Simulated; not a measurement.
The cell of Cd₄O₃ is invented: species swapped into a database cell of Hf4N3 (I4/mmm, No. 139), with Cd on the Hf sites and O on the N sites. Its size is a rough estimate.

```yaml
crystal:
  lattice:
    - [-2.34089, 2.34089, 4.72045]
    - [2.34089, -2.34089, 4.72045]
    - [2.34089, 2.34089, -4.72045]
  atoms:
    - { symbol: Cd, position: [0.26016, 0.26016, 0.00000] }
    - { symbol: Cd, position: [0.50000, 0.00000, 0.50000] }
    - { symbol: Cd, position: [0.00000, 0.50000, 0.50000] }
    - { symbol: Cd, position: [0.73984, 0.73984, 0.00000] }
    - { symbol: O, position: [0.75000, 0.25000, 0.50000] }
    - { symbol: O, position: [0.25000, 0.75000, 0.50000] }
    - { symbol: O, position: [0.50000, 0.50000, 0.00000] }
```

These are results of DFT PBE, scalar-relativistic, plane waves, PAW, not measurements. Cutoff 420 eV, Gaussian smearing, Γ-centred meshes. Cell and atoms relax first on a coarse mesh, the cell is then made exact in the group found at 0.06 to 0.08 Å, and last on a converged mesh; the steps can't lower the symmetry of their start. No spin polarisation.

A guess keeps its type if space group and coordination stay and the shape of the cell changes little (axis ratios within about 15 %, angles within 6°); the volume may change.

Problem. Does this structure survive the relaxation?

Solution. It keeps its type. The symmetry stays I4/mmm (No. 139). The volume per atom grows by 3.8 %, from 14.8 to 15.3 Å³. The shortest distance goes from 2.26 Å (Cd–O) to 2.35 Å (Cd–O). The ratio c/a of the conventional cell changes by a factor of 0.98. Counting neighbours within 15 % of an atom's shortest distance, the start has Cd 4/5, O 6 and the end Cd 4/5, O 6.

The last run used a 10×10×10 mesh for its 7-atom cell and Gaussian smearing of 0.10 eV. A structure relaxed within its symmetry needn't be a true minimum. Another cell of the same search, in R-3m, lies 120 meV/atom lower, so this cell isn't the stable form at this level.

In counts of neighbours, a slash parts the counts of unlike sites.

Wall time of the runs with 7 atoms in the input, where recorded: PBE single point (2 runs), 35 s each; PBE cell relaxation (3 runs), 27 s to 4 min each. They ran on one thread of Arm Neoverse V2. Launch command: `dft run input.yaml --threads 1 --pin off --max-ram 2560MiB --backend cpu --events-out ev --progress --plain --runs-dir out`. This isn't a like-for-like benchmark. The hosts were shared, and the program was a development build.
